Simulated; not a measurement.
YScAs2 (ordering on rocksalt) by several functionals

All numbers come from a PAW code. No magnetic order and no zero-point or thermal motion; the cell was built from a prototype and may be hypothetical.

Structure: YScAs2, ordered on the rocksalt lattice (R-3m) with 4 atoms a cell, at its r2SCAN minimum. Space group R-3m (No. 166), trigonal; conventional cell a = 4.001 Å, c = 19.545 Å, 22.58 Å³ an atom. Around Sc lie 6 As at 2.77 Å; around Y lie 6 As at 2.88 Å; around As lie 3 Sc at 2.77 Å and 3 Y at 2.88 Å.

```cif
data_structure
_symmetry_space_group_name_H-M 'P 1'
_symmetry_Int_Tables_number 1
_cell_length_a 6.9124
_cell_length_b 6.9124
_cell_length_c 6.9124
_cell_angle_alpha 33.643
_cell_angle_beta 33.643
_cell_angle_gamma 33.643
_cell_volume 90.31
loop_
_atom_site_label
_atom_site_type_symbol
_atom_site_fract_x
_atom_site_fract_y
_atom_site_fract_z
_atom_site_occupancy
Sc1 Sc 0.00000 0.00000 0.00000 1
Y1 Y 0.50000 0.50000 0.50000 1
As1 As 0.25503 0.25503 0.25503 1
As2 As 0.74497 0.74497 0.74497 1
```

Relaxed lattice by functional, symmetry kept:

| functional | k mesh | a (Å) | c (Å) | volume (Å³/atom) |
| --- | --- | --- | --- | --- |
| PBE | 6×6×6 | 4.006 | 19.536 | 22.63 |
| r2SCAN | 6×6×6 | 4.001 | 19.545 | 22.58 |

Band edges at fixed r2SCAN geometry:
```json
{"level": "PBE", "k mesh": "8×8×8", "gap (eV)": "none (overlap 1.19)", "kind": "–", "edges": "–", "least direct gap (eV)": "–", "rough cost": "14 core-seconds"}
{"level": "PBE+SOC", "k mesh": "8×8×8", "gap (eV)": "none (overlap 1.29)", "kind": "–", "edges": "–", "least direct gap (eV)": "–", "rough cost": "80 core-seconds"}
{"level": "r2SCAN", "k mesh": "8×8×8", "gap (eV)": "none (overlap 0.89)", "kind": "–", "edges": "–", "least direct gap (eV)": "–", "rough cost": "30 core-seconds"}
```
All runs use a smearing of 0.02 eV.
Wave cutoffs: 420 eV, 500 eV (r2SCAN).
Costs come from shared machines and give only the order; PBE's includes the band path. The runs had 2 threads of Arm Neoverse V1, on a shared host.

With r2SCAN the bands overlap by 0.89 eV (counted from 1, band 26 peaks at Γ and band 27 bottoms out at F): no gap. PBE+SOC gives no gap: the lowest nominally empty band dips 1.29 eV below the top of the last filled one (its bottom at F, the top at Γ), so the cell is a metal or semimetal at this level.

No level opens a gap, but no hybrid is among them, and semilocal functionals can close a real gap.

Only the levels marked +SOC include spin-orbit coupling.
